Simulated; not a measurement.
# WC-type LaP

Computed with an electronic-structure code (plane waves, PAW, 500 eV cutoff): r²SCAN, scalar-relativistic, no spin polarisation, 10×10×10 k-mesh, Gaussian smearing of 0.05 eV; PAW files: the program's generated set soft_2.

```cif
data_structure
_symmetry_space_group_name_H-M 'P-6m2'
_symmetry_Int_Tables_number 187
_cell_length_a 4.1353
_cell_length_b 4.1353
_cell_length_c 3.7823
_cell_angle_alpha 90.000
_cell_angle_beta 90.000
_cell_angle_gamma 120.000
_cell_volume 56.01
loop_
_atom_site_label
_atom_site_type_symbol
_atom_site_symmetry_multiplicity
_atom_site_Wyckoff_symbol
_atom_site_fract_x
_atom_site_fract_y
_atom_site_fract_z
_atom_site_occupancy
La1 La 1 a 0.00000 0.00000 0.00000 1
P1 P 1 f 0.66667 0.33333 0.50000 1
```

This is a trial structure; measured cells of the compound in the Crystallography Open Database are in space group Fm-3m (rock salt).

The cell above was scaled in volume, and shape and atoms were relaxed at each volume within its symmetry. Energies are counted from the cell above.

Cell and atoms are those of this level's equilibrium.

```csv
V (Å³/atom),ΔE (meV/atom),P (GPa),gap on the mesh (eV)
26.89,10.5,3.1,0.11
27.45,2.6,1.5,0.09
28.01,0.0,0.1,0.05
28.57,2.1,-1.2,0.01
29.13,?,?,?
29.97,25.5,-4.0,0.08
```

Q: Fill in the withheld row.

A: ΔE (meV/atom): 8.6, P (GPa): -2.4, gap on the mesh (eV): 0.03.

Q: What do the points give for the equilibrium volume, the bulk modulus and its pressure derivative (third-order Birch–Murnaghan)?

A: V0 = 28.03 Å³/atom, B0 = 68 GPa, B0′ = 3.9.

B0·V0 = 68.0 GPa × 28.03 Å³ = 11.89 eV/atom sets the scale: near the minimum ΔE ≈ ½ B0 V0 x², with x = V/V0 − 1, and a pressure of 0.7 GPa squeezes the volume by about 1 %. At the ends of the curve: x = −4.1 % predicts 9.8 meV/atom and the run gives 10.5; x = +6.9 % predicts 28.5 meV/atom and the run gives 25.5. Compression costs more and expansion less than the parabola says, since the crystal stiffens as it shrinks; B0′ measures that.

For elements this heavy, spin–orbit coupling would shift levels and gaps; it isn't included here.

Wall times with 2 atoms in the input, where recorded: r2SCAN fixed-volume relaxation (5 runs), 28 to 36 s each; r2SCAN single point, 31 s. They ran on 2 threads of Arm Neoverse V2. Launch command: `dft run input.yaml --threads 2 --pin off --max-ram 2662MiB --backend cpu --events-out ev --progress --plain --runs-dir out`. The times give a sense of scale, and aren't a controlled comparison. The hosts were shared, and the program was a development build.
